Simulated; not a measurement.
Relaxing YP (WC-type structure)

Level of theory: DFT, r²SCAN, scalar-relativistic, no spin polarisation; plane waves to 500 eV with PAW datasets, Γ-centred 10×10×10 mesh, 0.05 eV Gaussian smearing; PAW files: the program's generated set soft_2.

This is a trial structure; measured cells of the compound in the Crystallography Open Database are in space group Fm-3m (rock salt).

Starting cell:

```
Y P
1.0
     3.78334    0.00000    0.00000
    -1.89167    3.27647    0.00000
     0.00000    0.00000    3.69236
Y P
1 1
Direct
  0.00000 0.00000 0.00000
  0.66667 0.33333 0.50000
```

The steps in volume:

| run | level | k-mesh | kind | V (Å³/atom) | P (GPa) | E − E(final) (meV/atom) | gap on the mesh (eV) |
| --- | --- | --- | --- | --- | --- | --- | --- |
| 1 | PBE, 420 eV | 6×6×6 | cell and atoms relaxed | 23.56 | 0.0 | – | metal |
| 2 | r²SCAN | 10×10×10 | shape and atoms relaxed, volume fixed | 23.56 | 0.2 | 0.0 | metal |
| 3 | r²SCAN | 10×10×10 | shape and atoms relaxed, volume fixed | 23.66 | -0.1 | 0.0 | metal |

The final structure (symmetry read at 0.01 Å). It takes space group P-6m2 (No. 187, hexagonal). The conventional cell has a = 3.911 Å, b = 3.911 Å, c = 3.572 Å, α = 90.00°, β = 90.00°, γ = 120.00°. Y (site symmetry -6m2) is surrounded by 6 P at 2.88 Å. P (site symmetry -6m2) is surrounded by 6 Y at 2.88 Å. (Neighbours are counted to 15 % beyond the shortest distance.)

At the final geometry the gap, band path included, is zero (metallic). The equation of state gives B0 = 83 GPa and B0′ = 4.1. Against the elements' standard states, run alike and uncorrected, the formation energy is -1.53 eV/atom. The runs in the table took roughly 1.9 core-minutes.

**What lies behind the numbers.**

Formal charges Y³⁺, P³⁻ balance and leave closed shells on every ion, yet the run finds no gap: the anions' valence bands overlap the cations' empty bands. Semilocal functionals make gaps too small, by up to about 1 eV in such compounds, so the real crystal may have a narrow gap or be a semimetal.

Bader charges against formal ones: Y +1.82 (+3), P −1.82 (−3). The cations give up 61 % of the formal charge; Bader charges stay under formal ones because the anions' density reaches into the cations' basins, the more so the higher the formal charge and the softer the anion.
